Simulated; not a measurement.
**Two states of SrNiO2**

```xyz
8
Lattice="3.9627 0.0000 0.0000 0.0879 3.5387 0.0000 0.0000 0.0000 18.9423" Properties=species:S:1:pos:R:3 pbc="T T T"
Sr    3.4279    2.9183    6.9595
Sr    1.1641    2.6890    1.3072
Ni    3.1872    1.0071    3.1342
Ni    1.3338    1.0489    5.1576
O     3.2997    1.1196    5.0344
O     1.1791    0.9805    3.2535
O     3.1139    0.9657    1.1269
O     1.4484    1.1653    7.1560
```

The numbers come from plane-wave PAW DFT: PBE, 420 eV, 5×5×1 (shifted by 0.5, 0.5, 0 steps) k points, gaussian occupations (width 0.1215 eV). Nothing was relaxed.

State A: Ni3 up, Ni4 down (collinear spin). State B: Ni3 down, Ni4 down (collinear spin).

Which state is lower, and how do they differ?

State B is lower by 8.4 meV an atom at zero smearing; in free energy at this smearing B lies -7.5 meV an atom from A. So small a gap isn't resolved on this mesh where a state is a metal.

```
state  free energy (meV/atom)  largest moment in a small sphere (μB)  net moment (μB/cell)  gap on mesh (eV)  pressure (GPa)  largest force (eV/Å)
    A                     7.5                                   0.56                  0.06             metal            -3.7                  0.97
    B                     0.0                                   0.65                  1.58             metal            -3.7                  0.98
```

Origin: a slab in vacuum, so it need not be a known compound. Caveats: the exchange-correlation potential is rough where the density is thin; semilocal functionals often miss the gap of such magnets; the k mesh is coarse if the cell is a metal; stress is the mean over slab and vacuum.

Time and hardware: of two timed runs behind this (inputs of 8 atoms), the shorter took 63 s of wall time and the longer 66 s, on one thread (processor not recorded). The program was a development build.
